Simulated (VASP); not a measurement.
# Cs2SnBr6: single point with PBE

Crystal: Cs2SnBr6.

```xyz
9
Lattice="0.0000 5.2979 5.2979 5.2979 0.0000 5.2979 5.2979 5.2979 0.0000" Properties=species:S:1:pos:R:3 pbc="T T T"
Sn    0.0000    0.0000    0.0000
Cs    2.6490    2.6490    2.6490
Cs    7.9469    7.9469    7.9469
Br    2.5430    5.2979    5.2979
Br    5.2979    2.5430    5.2979
Br    8.0528    5.2979    5.2979
Br    5.2979    8.0528    5.2979
Br    5.2979    5.2979    2.5430
Br    5.2979    5.2979    8.0528
```

The cell was built by a generator and needn't be a form met in nature.

```
Program             : VASP 6.6.1
Task                : single point
Functional          : PBE
Potentials or basis : VASP PAW PBE potentials, release 64 (Sn_d, Cs_sv, Br)
Cutoff              : 520 eV
k mesh              : 3 × 3 × 3
Occupations         : fermi-dirac, width 0.1 eV
Spin                : no spin polarisation
```

| Quantity | Value |
| --- | --- |
| Largest force | 0.963 eV/Å |
| Band gap on the k mesh | none (metal or under the smearing width) |

Forces on the atoms (eV/Å):
```
Sn   0.000  0.000  0.000
Cs   0.000  0.000  0.000
Cs   0.000  0.000  0.000
Br   0.963  0.000  0.000
Br   0.000  0.963  0.000
Br  -0.963  0.000  0.000
Br   0.000 -0.963  0.000
Br   0.000  0.000  0.963
Br   0.000  0.000 -0.963
```

Levels at points of the mesh, in eV from the Fermi level:
| k point | band 34 | band 35 | band 36 | band 37 | band 38 | band 39 |
| --- | --- | --- | --- | --- | --- | --- |
| (0.00, 0.00, 0.00) | -0.34 | 0.06 | 0.06 | 0.06 | 1.95 | 5.69 |

It took 91 s on 1 thread of Intel(R) Xeon(R) 6975P-C (Granite Rapids), on a shared host, peak memory 0.43 GiB.

Caveat: the cell carries a net charge on a neutralising background, which shifts energy and pressure; the cell is charged against a uniform background, so pressure and absolute levels hang on convention; an odd number of electrons without spin polarisation forces a metal; a magnetic or distorted state may lie lower. The run has no spin-orbit coupling, so splittings on Cs are missing.
